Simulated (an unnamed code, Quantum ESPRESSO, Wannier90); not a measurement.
# straight chain of alternating Sn and Te, spacing 2.69 Å: Wannier functions and conductance, part 2 of 5

Aim: a Wannier model and the conductance steps that follow from it, for this wire: straight chain of alternating Sn and Te, spacing 2.69 Å.

Quantum ESPRESSO 7.5 and Wannier90 3.1.0; plane-wave DFT, PBEsol, GBRV ultrasoft pseudopotentials; cross-check by the unnamed code with PAW datasets.

So far. Step 2 (SCF with pw.x): The run needed 13 iterations to bring the estimated error under 1e-07 Ry.

## (4) Neighbour list from wannier90 -pp

Level of this step: maximally localised Wannier functions and ballistic conductance; plane-wave DFT, PBEsol, GBRV ultrasoft pseudopotentials (Wannier90).

The .win file sets projections and windows: states in the frozen window are kept exactly, the outer window gives room to disentangle.

wan.win reads:

```
num_wann = 8
num_bands = 24
num_iter = 200
num_print_cycles = 20
conv_tol = 1e-8
conv_window = 5
guiding_centres = true
dis_num_iter = 1500
dis_conv_tol = 1e-8
dis_win_min = -13.0004
dis_win_max = 6.9996
dis_froz_max = -0.5004
search_shells = 120
fermi_energy = -2.0004

transport = true
transport_mode = bulk
one_dim_axis = z
dist_cutoff = 16.05
dist_cutoff_mode = one_dim
tran_win_min = -4.0
tran_win_max = 2.0
tran_energy_step = 0.02

bands_plot = true
bands_num_points = 96
begin kpoint_path
G 0.0 0.0 0.0 Z 0.0 0.0 0.5
end kpoint_path

begin projections
Sn:s;p
Te:s;p
end projections

begin unit_cell_cart
ang
  8.0000000000 0.0000000000 0.0000000000
  0.0000000000 8.0000000000 0.0000000000
  0.0000000000 0.0000000000 5.3848000000
end unit_cell_cart

begin atoms_frac
  Sn 0.0000000000 0.0000000000 0.0000000000
  Te 0.0000000000 0.0000000000 0.5000000000
end atoms_frac

mp_grid = 1 1 6
begin kpoints
  0.0 0.0 0.0000000000
  0.0 0.0 0.1666666667
  0.0 0.0 0.3333333333
  0.0 0.0 0.5000000000
  0.0 0.0 0.6666666667
  0.0 0.0 0.8333333333
end kpoints
```

Command:

```console
OMP_NUM_THREADS=1 wannier90.x -pp wan > wan.pp.log
```

What it wrote:

```text
+---------------------------------------------------+
             |                                                   |
             |                   WANNIER90                       |
             |                                                   |
             +---------------------------------------------------+
             |                                                   |
             |        Welcome to the Maximally-Localized         |
             |        Generalized Wannier Functions code         |
             |                             |
             |                                                   |
             |                                                   |
             |  Wannier90 Developer Group:                       |
             |    Giovanni Pizzi    (EPFL)                       |
             |    Valerio Vitale    (Cambridge)                  |
             |    David Vanderbilt  (Rutgers University)         |
             |    Nicola Marzari    (EPFL)                       |
             |    Ivo Souza         (Universidad del Pais Vasco) |
             |    Arash A. Mostofi  (Imperial College London)    |
             |    Jonathan R. Yates (University of Oxford)       |
             |                                                   |
             |  For the full list of Wannier90 3.x authors,      |
             |  please check the code documentation and the      |
             |  README on the GitHub page of the code            |
             |                                                   |
             |                                                   |
             |  Please cite                                      |
             |                                                   |
             |  [ref] "Wannier90 as a community code:            |
             |        new features and applications",            |
             |        G. Pizzi et al., J. Phys. Cond. Matt. 32,  |
             |        165902 (2020).                             |
             |            |
             |                                                   |
             |  in any publications arising from the use of      |
             |  this code. For the method please cite            |
             |                                                   |
             |  [ref] "Maximally Localized Generalised Wannier   |
             |         Functions for Composite Energy Bands"     |
             |         N. Marzari and D. Vanderbilt              |
             |         Phys. Rev. B 56 12847 (1997)              |
             |                                                   |
             |  [ref] "Maximally Localized Wannier Functions     |
             |         for Entangled Energy Bands"               |
             |         I. Souza, N. Marzari and D. Vanderbilt    |
             |         Phys. Rev. B 65 035109 (2001)             |
             |                                                   |
             |                                                   |
             | Copyright (c) 1996-2020                           |
             |        The Wannier90 Developer Group and          |
             |        individual contributors                    |
             |                                                   |
             |      Release: 3.1.0        5th March    2020      |
             |                                                   |
             | This program is free software; you can            |
             | redistribute it and/or modify it under the terms  |
             | of the GNU General Public License as published by |
             | the Free Software Foundation; either version 2 of |
             | the License, or (at your option) any later version|
             |                                                   |
             | This program is distributed in the hope that it   |
             | will be useful, but WITHOUT ANY WARRANTY; without |
             | even the implied warranty of MERCHANTABILITY or   |
             | FITNESS FOR A PARTICULAR PURPOSE. See the GNU     |
             | General Public License for more details.          |
             |                                                   |
             | You should have received a copy of the GNU General|
             | Public License along with this program; if not,   |
             | write to the Free Software Foundation, Inc.,      |
             | 675 Mass Ave, Cambridge, MA 02139, USA.           |
             |                                                   |
             +---------------------------------------------------+
[date or host left out]
             +---------------------------------------------------+

 ******************************************************************************
 * -> Using CODATA 2006 constant values                                       *
 *    (                      *
 * -> Using Bohr value from CODATA                                            *
 ******************************************************************************

 Running in serial (with parallel executable)

                                    ------
                                    SYSTEM
                                    ------

                              Lattice Vectors (Ang)
                    a_1     8.000000   0.000000   0.000000
                    a_2     0.000000   8.000000   0.000000
                    a_3     0.000000   0.000000   5.384800

                   Unit Cell Volume:     344.62720  (Ang^3)

                        Reciprocal-Space Vectors (Ang^-1)
                    b_1     0.785398   0.000000   0.000000
                    b_2     0.000000   0.785398   0.000000
                    b_3     0.000000   0.000000   1.166837

 *----------------------------------------------------------------------------*
 |   Site       Fractional Coordinate          Cartesian Coordinate (Ang)     |
 +----------------------------------------------------------------------------+
 | Sn   1   0.00000   0.00000   0.00000   |    0.00000   0.00000   0.00000    |
 | Te   1   0.00000   0.00000   0.50000   |    0.00000   0.00000   2.69240    |
 *----------------------------------------------------------------------------*
                                ------------
                                K-POINT GRID
                                ------------

             Grid size =  1 x  1 x  6      Total points =    6

 *---------------------------------- MAIN ------------------------------------*
 |  Number of Wannier Functions               :                 8             |
[...]
|  Write on-site energies <0n|H|0n> to file  :                 F             |
 |  Use guiding centre to control phases      :                 T             |
 |  Use phases for initial projections        :                 F             |
 |  Iterations before starting guiding centres:                 0             |
 |  Iterations between using guiding centres  :                 1             |
 *----------------------------------------------------------------------------*
 *------------------------------- DISENTANGLE --------------------------------*
 |  Using band disentanglement                :                 T             |
 |  Total number of iterations                :              1500             |
 |  Mixing ratio                              :             0.500             |
 |  Convergence tolerence                     :         1.000E-08             |
 |  Convergence window                        :                 3             |
 *----------------------------------------------------------------------------*
 *-------------------------------- PLOTTING ----------------------------------*
 |  Plotting interpolated bandstructure       :                 T             |
 |   Number of K-path sections                :                 1             |
 |   Divisions along first K-path section     :                96             |
 |   Output format                            :           gnuplot             |
 |   Output mode                              :               s-k             |
 *----------------------------------------------------------------------------*
 |   K-space path sections:                                                   |
 |    From: G       0.000  0.000  0.000     To: Z       0.000  0.000  0.500   |
 *----------------------------------------------------------------------------*
 *------------------------------- TRANSPORT ----------------------------------*
 |  Transport mode                            :              bulk             |
 |   Hamiltonian from external files          :                 F             |
 |   System extended in                       :                 z             |
 |   Centre of the unit cell to which WF are translated (fract. coords):      |
 |                                       0.000000,    0.000000,    0.000000   |
 |  Fermi energy (eV)                         :            -2.000             |
 *----------------------------------------------------------------------------*

 *---------------------------------- K-MESH ----------------------------------*
 +----------------------------------------------------------------------------+
 |                    Distance to Nearest-Neighbour Shells                    |
 |                    ------------------------------------                    |
 |          Shell             Distance (Ang^-1)          Multiplicity         |
 |          -----             -----------------          ------------         |
 |             1                   0.194473                      2            |
 |             2                   0.388946                      2            |
 |             3                   0.583419                      2            |
 |             4                   0.777892                      2            |
 |             5                   0.785398                      4            |
 |             6                   0.809117                      8            |
 |             7                   0.876430                      8            |
 |             8                   0.972364                      2            |
 |             9                   0.978380                      8            |
 |            10                   1.105425                      8            |
 |            11                   1.110721                      4            |
 |            12                   1.127617                      8            |
 |            13                   1.166837                      2            |
 |            14                   1.176851                      8            |
 |            15                   1.249937                      8            |
 |            16                   1.254623                      8            |
[...]
|           113                   3.078276                     16            |
 |           114                   3.083989                      8            |
 |           115                   3.111566                      2            |
 |           116                   3.121399                      8            |
 |           117                   3.141593                      4            |
 |           118                   3.142009                     16            |
 |           119                   3.143257                      8            |
 |           120                   3.147606                      8            |
 +----------------------------------------------------------------------------+
 | The b-vectors are chosen automatically                                     |
 | The following shells are used:   1,  5                                     |
 +----------------------------------------------------------------------------+
 |                        Shell   # Nearest-Neighbours                        |
 |                        -----   --------------------                        |
 |                          1               2                                 |
 |                          5               4                                 |
 +----------------------------------------------------------------------------+
 | Completeness relation is fully satisfied [Eq. (B1), PRB 56, 12847 (1997)]  |
 +----------------------------------------------------------------------------+
 |                  b_k Vectors (Ang^-1) and Weights (Ang^2)                  |
 |                  ----------------------------------------                  |
 |            No.         b_k(x)      b_k(y)      b_k(z)        w_b           |
 |            ---        --------------------------------     --------        |
 |             1         0.000000    0.000000    0.194473    13.220623        |
 |             2         0.000000    0.000000   -0.194473    13.220623        |
 |             3         0.785398    0.000000    0.000000     0.810569        |
 |             4         0.000000    0.785398    0.000000     0.810569        |
 |             5         0.000000   -0.785398    0.000000     0.810569        |
 |             6        -0.785398    0.000000    0.000000     0.810569        |
 +----------------------------------------------------------------------------+
 |                           b_k Directions (Ang^-1)                          |
 |                           -----------------------                          |
 |            No.           x           y           z                         |
 |            ---        --------------------------------                     |
 |             1         0.000000    0.000000    0.194473                     |
 |             2         0.785398    0.000000    0.000000                     |
 |             3         0.000000    0.785398    0.000000                     |
 +----------------------------------------------------------------------------+

 *============================================================================*

 Starting a new Wannier90 calculation ...

 Exiting... wan.nnkp written.
```

## (5) Overlaps and projections

pw2wannier90.x computes the overlaps between neighbouring k-points and the projections.

wan.p2w.in reads:

```
&inputpp
  prefix = 'nscf'
  outdir = './out'
  seedname = 'wan'
  write_mmn = .true.
  write_amn = .true.
  write_unk = .false.
/
```

Command:

```console
OMP_NUM_THREADS=1 mpirun -n 2 pw2wannier90.x -in wan.p2w.in > wan.p2w.out
```

What it wrote:

```text
[banner, memory and clock lines left out]
Program PW2WANNIER v.7.5 starts

          URL

     Reading nscf_save data

     ./out/nscf.save/

     IMPORTANT: XC functional enforced from input :
     Exchange-correlation= PBESOL
                           (   1   4  10   8   0   0   0)
     Any further DFT definition will be discarded
     Please, verify this is what you really want

     negative rho (up, down):  3.329E-06 0.000E+00
     Reading collected, re-writing distributed wavefunctions

      Spin CASE ( default = unpolarized )

  Wannier mode is: standalone

  -----------------
  *** Reading nnkp
  -----------------

  Checking info from wannier.nnkp file

  - Real lattice is ok
  - Reciprocal lattice is ok
  - K-points are ok
  - Number of wannier functions is ok (  8)
  - All guiding functions are given

  Projections:
    0.000000    0.000000    0.000000  0  1  1    1.000000
    0.000000    0.000000    0.000000  1  1  1    1.000000
    0.000000    0.000000    0.000000  1  2  1    1.000000
    0.000000    0.000000    0.000000  1  3  1    1.000000
    0.000000    0.000000    0.336550  0  1  1    1.000000
    0.000000    0.000000    0.336550  1  1  1    1.000000
    0.000000    0.000000    0.336550  1  2  1    1.000000
    0.000000    0.000000    0.336550  1  3  1    1.000000

  Reading data about k-point neighbours

  All neighbours are found

  Opening pp-files

  *** Compute  A projections

  Number of local k points =        6
       1       2       3       4       5       6
  AMN calculated

  ---------------
  *** Compute  M
  ---------------

  Number of local k points =        6
       1       2       3       4       5       6
  MMN calculated

  *** Orbital terms are not computed

  *** SHC terms are not computed

  ----------------
  *** Write bands
  ----------------

  *** Plot info is not printed

  *** Parity info is not printed

  ------------
  *** Stop pp
  ------------

     Internal routines:
```

(Part 2 of 5 ends here.)

[Logs are printed without paths, hosts, clocks, repeated set-up lines and the standing remarks that a program may print on its own settings, such as how far it seeks lower states.]

[Hosts, paths, dates, database ids (printed as entryN), source tags and the programs' standing remarks are cut or masked in the printed files.]

[Maps of the electrostatic potential energy from the unnamed code leave out the sawtooth potential of an applied field or a dipole correction, so their vacuum need not be flat; planar profiles and work functions include it.]
